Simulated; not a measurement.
2 distorted cells of O, built from a rock-salt lattice with a pair of atoms on one site. Computed with DFT, PBE, all-electron full-potential LAPW, scalar-relativistic, point nucleus in a development build. Occupations are Fermi–Dirac at 0.15 eV on a coarse k-mesh, 3×3×3 Γ-centred; the results hold for that mesh. In metals such a mesh can move stress, forces and moments by their own size. No spin polarisation.

Problem. Rank the cells by free energy an atom on this mesh, lowest first.
A.
9.67 Å³ an atom
```
CELL_PARAMETERS angstrom
-2.51369 0.00457 2.45783
-0.08036 2.52629 2.38203
-2.42608 2.51448 0.09217
ATOMIC_POSITIONS crystal
O 0.88190 0.02523 0.80674
O 0.10681 0.24956 0.41353
O 0.36529 0.55640 0.57486
```
B.
9.67 Å³ an atom
```
CELL_PARAMETERS angstrom
-2.46194 0.09157 2.38563
-0.00150 2.42526 2.47571
-2.55554 2.42879 -0.00203
ATOMIC_POSITIONS crystal
O 0.56290 0.80381 0.21355
O 0.93794 0.17759 0.54545
O 0.17470 0.50788 0.77244
```

Solution. A (lowest), B (+0.58 eV an atom).

From the lowest up, pressure and r.m.s. force: 26.5 GPa, 2.58 eV/Å; -3.6 GPa, 2.58 eV/Å.
